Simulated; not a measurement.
All numbers below come from DFT PBE, scalar-relativistic, plane waves, PAW. All cells share a 420 eV cutoff and Γ-centred k meshes spaced about 0.3 Å⁻¹ or finer (0.25 for metals, 2π included). No spin polarisation.

These are static total energies at zero pressure.

Two forms of ZrGa2SiTe2 were relaxed alike.

A.

```
Zr Ga Si Te
1.0
     7.73176   -2.04120    0.00000
     7.73176    2.04120    0.00000
    -0.13176    0.00000    5.90025
Zr Ga Si Te
1 2 1 2
Direct
  0.77312 0.77312 0.42237
  0.20254 0.20254 0.11571
  0.80309 0.80309 0.92963
  0.22525 0.22525 0.69429
  0.39926 0.39926 0.60493
  0.59674 0.59674 0.23306
```

B.

```
Zr Ga Si Te
1.0
     3.81433    0.00000    0.00000
     0.00000    3.81433    0.00000
     0.00000    0.00000   10.00531
Zr Ga Si Te
1 2 1 2
Cartesian
  0.0000 0.0000 0.0000
  1.9072 0.0000 5.8197
  0.0000 1.9072 4.1856
  1.9072 1.9072 0.0000
  1.9072 0.0000 2.3576
  0.0000 1.9072 7.6477
```

**Question.** Which form is favoured at zero pressure, and by what margin per atom?

**Answer.** B is lower, by 16 meV/atom. A has space group Cm (No. 8), 31.0 Å³/atom and a gap of 0.08 eV on its mesh; B has space group P-4m2 (No. 115), 24.3 Å³/atom and no gap. Counting Si or Te atoms around Ga and Zr (for each partner element, those within 1.25 times its shortest distance or 1.15 times the sum of covalent radii, where it is the nearest in units of that sum or under 1.3; a plus sign parts groups by distance over the sum of covalent radii; the shortest distance is added where it exceeds 1.18 times the sum of covalent radii; a slash parts the counts of unlike sites), A has Zr 5, Ga 3/4+1 and B has Zr 8, Ga 5 from 3.3 Å. In A, around Zr lie 2 Si at 2.71 Å, 4 Ga at 2.92–3.02 Å and 3 Te at 2.92–3.01 Å; Ga on its first site is surrounded by 1 Si at 2.52 Å, 2 Te at 2.72 Å, 2 Ga at 2.80 Å and 2 Zr at 2.92 Å; Si has 1 Ga at 2.52 Å, 2 Zr at 2.71 Å, 2 Ga at 2.73 Å and 1 Te at 2.75 Å; around Te on its first site lie 1 Si at 2.75 Å, 2 Zr at 3.01 Å and 2 Ga at 3.19 Å; 2 more sites not described. In B, Zr has 4 Si at 2.70 Å and 4 Te at 3.03 Å; around Ga lie 4 Ga at 3.15 Å, 4 Te at 3.26 Å, 1 Te at 3.46 Å and 4 Ga at 3.81 Å; Si is surrounded by 4 Zr at 2.70 Å and 4 Te at 3.03 Å; Te is surrounded by 2 Si at 3.03 Å, 2 Zr at 3.03 Å, 4 Ga at 3.26 Å, 1 Ga at 3.46 Å and 4 Te at 3.81 Å. Both come from trial cells of a structure search, whose lowest cell (P-3m1, 26.6 Å³/atom) lies 109 meV/atom below the lower of the two.

The k mesh leaves some 4 meV/atom of noise in the energy of each metallic cell. Weakly bound directions are ill-defined at this level, which has no dispersion term (Cm), and this can change margins and order among such cells. Spin–orbit coupling, which can matter for Te, is left out. Kohn–Sham gaps at this level usually fall short of measured ones. The missing spin–orbit coupling can work the other way here. Trial moments fell under 0.15 μB along the way in P-4m2; another start might hold them. Small gaps are read on the mesh alone, and bands can cross between its points. Cells relaxed within their symmetry can be saddle points. Some candidate types were left out of the draw beforehand, so a known form may be missing.

Wall times with 6 atoms in the input, where recorded: PBE single point, 24 s; PBE cell relaxation (3 runs), 69 s to 15 min each. They ran on one thread of Arm Neoverse V1. Launch command: `dft run input.yaml --threads 1 --pin off --max-ram 2560MiB --backend cpu --events-out ev --progress --plain --runs-dir out`. This isn't a like-for-like benchmark. The hosts were shared, and the program was a development build.
